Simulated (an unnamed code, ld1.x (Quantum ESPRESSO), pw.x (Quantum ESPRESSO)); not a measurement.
From atom to crystal: TM potential for magnesium

```
Element                 : magnesium (Mg)
Generator               : ld1.x (Quantum ESPRESSO) 7.5
Type                    : norm-conserving Troullier–Martins (Kleinman–Bylander form)
Functional              : LDA (PW92)
Relativity              : scalar-relativistic
Frozen core             : [Ne]
Valence charge          : 2
Reference configuration : 3s2 3p0
Partial waves           : 3p (bound, empty): rc 3.05 bohr; 3d channel at -0.05 Ry: rc 2.90 bohr; 3s (bound): rc 1.80 bohr
Local potential         : the s channel
Core correction         : none
```

Atomic tests: cutoffs needed: 8 Ry and 25 Ry (the cutoffs (Ry, on a coarse ladder) from which the occupation-weighted sum of valence levels, in a spherical-Bessel basis at the reference potential, stays within 10 and 1 mRy of its value at 400 Ry); ghost test: no extra level below or beside the all-electron valence levels (p, d, s, f tested) (spherical-Bessel basis up to 400 Ry, 20 bohr box); largest excitation error: +126 meV (all-electron minus pseudo) for 3s0 3p1, out of 5 test configurations.

Crystal test: diamond Mg in pw.x 7.5, no spin, 8³ k-points, Fermi–Dirac smearing 0.01 Ry, cutoffs 35/140 Ry. The reference is all-electron LAPW (unnamed code) with the same functional, mesh and smearing; V0 and B0 come from Birch–Murnaghan fits to the pressures at five volumes. Errors are pseudo minus all-electron; Δ is the rms difference of the E(V) curves that follow from these fits, minima aligned, over ±6 % about the mean V0. Mesh and smearing are coarse, so the numbers serve the comparison and aren't converged zero-temperature values; the lattice is a test structure that the element need not adopt.

All-electron: a0 = 6.700 Å (V0 = 37.60 Å³/atom), B0 = 12.5 GPa.

Q: How far does the potential miss the all-electron equation of state?

A: mean pressure error (GPa): -0.25; a0 (Å): 6.656; a0 error (%): -0.66; B0 error (%): +1.8; Δ (meV/atom): 2.1. The largest radius (3.05 bohr) exceeds half the bond length (2.74 bohr), so the spheres overlap, which is one possible source of error among others. This is a poor potential for the solid.

| V (Å³/atom) | P all-electron (GPa) | P pseudo (GPa) |
| --- | --- | --- |
| 35.736 | 0.70 | 0.42 |
| 36.677 | 0.33 | 0.06 |
| 37.617 | -0.01 | -0.25 |
| 38.557 | -0.30 | -0.52 |
| 39.498 | -0.55 | -0.76 |

Q: At the middle volume, how do free energy and pressure move when the wave cutoff is lowered (ecutrho kept at four times it)?

A:

```json
{"cutoff (Ry)": "16", "shift of F (meV/atom)": "+39.1", "shift of P (GPa)": "-0.29"}
{"cutoff (Ry)": "21", "shift of F (meV/atom)": "+10.3", "shift of P (GPa)": "-0.15"}
{"cutoff (Ry)": "28", "shift of F (meV/atom)": "+1.7", "shift of P (GPa)": "+0.03"}
```

The run at the middle volume (29 k-points, 6 iterations) took about 6.1 s on one core of a shared host (Neoverse-V1, 32 threads, 247 GiB, load 14).
